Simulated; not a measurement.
Structure search for ZrTi2N3

Level of theory: DFT PBE, scalar-relativistic, plane waves, PAW. All cells share a 420 eV cutoff and Γ-centred k meshes spaced at most about 0.3 Å⁻¹ (about 0.25 or finer for metals, 2π included). No spin polarisation.

Formation energies are uncorrected and refer to the elements' standard structures at the same level (N₂ as a molecule).

Temperature and zero-point effects are left out. Larger cells and other orderings weren't all tried, so the list isn't exhaustive.

Invented guesses were relaxed alike, and ends that match in structure were merged. ΔE counts from the first row. Coordination counts N atoms around Ti and Zr (those within 1.25 times the shortest such distance or 1.15 times the sum of covalent radii). The ends were matched against large subsets of the Crystallography Open Database and the Materials Project, so a missing match doesn't prove that a structure is unreported.

```json
{"#": "1", "reached from": "Zr and Ti ordered on rock salt sites", "type and space group": "P-3m1 (No. 164)", "atoms": "6", "Å³/atom": "10.4", "coordination": "Zr 6, Ti 6", "ΔE (meV/atom)": "0", "gap on mesh (eV)": "0.00", "in databases": "no match"}
{"#": "2", "reached from": "Zr and Ti ordered on rock salt sites", "type and space group": "I4/mmm (No. 139)", "atoms": "6", "Å³/atom": "10.6", "coordination": "Zr 6, Ti 6", "ΔE (meV/atom)": "12", "gap on mesh (eV)": "0.00", "in databases": "no match"}
{"#": "3", "reached from": "Ti/Zr ordered on a cell of ZrN", "type and space group": "P6_3/mmc (No. 194)", "atoms": "12", "Å³/atom": "10.5", "coordination": "Zr 6, Ti 6", "ΔE (meV/atom)": "101", "gap on mesh (eV)": "0.00", "in databases": "no match"}
```

The lowest: Space group P-3m1 (No. 164), trigonal, a = 3.092 Å, c = 7.563 Å. Zr has 6 N at 2.26 Å, 6 Zr at 3.09 Å and 6 Ti at 3.14 Å; Ti is surrounded by 6 N at 2.15 Å, 9 Ti at 2.99–3.09 Å and 3 Zr at 3.14 Å; N on a site of symmetry 3m is surrounded by 3 Ti at 2.15 Å and 3 Zr at 2.26 Å; N on a site of symmetry -3m has 6 Ti at 2.15 Å. Its energy over the elements is −1.68 eV/atom. A negative formation energy is needed for stability but isn't enough: competing phases decide. An observed structure of this formula, if there is one, may be missing.

```
Zr Ti N
1.0
     3.09160    0.00000    0.00000
    -1.54580    2.67740    0.00000
     0.00000    0.00000    7.56348
Zr Ti N
1 2 3
Direct
  0.00000 0.00000 0.00000
  0.33333 0.66667 0.65861
  0.66667 0.33333 0.34139
  0.66667 0.33333 0.81716
  0.00000 0.00000 0.50000
  0.33333 0.66667 0.18284
```

The second: Space group I4/mmm (No. 139), tetragonal, a = 3.108 Å, c = 13.143 Å. Zr is surrounded by 6 N at 2.20–2.23 Å, 4 Zr at 3.11 Å and 8 Ti at 3.17 Å; Ti is surrounded by 1 N at 2.06 Å, 5 N at 2.20–2.28 Å, 8 Ti at 2.97–3.11 Å and 4 Zr at 3.17 Å; N on a site of symmetry 4mm is surrounded by 1 Ti at 2.06 Å, 4 Ti at 2.20 Å and 1 Zr at 2.23 Å; N on a site of symmetry 4/mmm is surrounded by 4 Zr at 2.20 Å and 2 Ti at 2.28 Å. Counting N atoms around Ti and Zr, the first and the second both have Zr 6, Ti 6. Shaken at random and relaxed again, row 1 came back. Cells without such a test can be saddle points. Some types were kept out of the candidates beforehand, so the set may lack a known form.
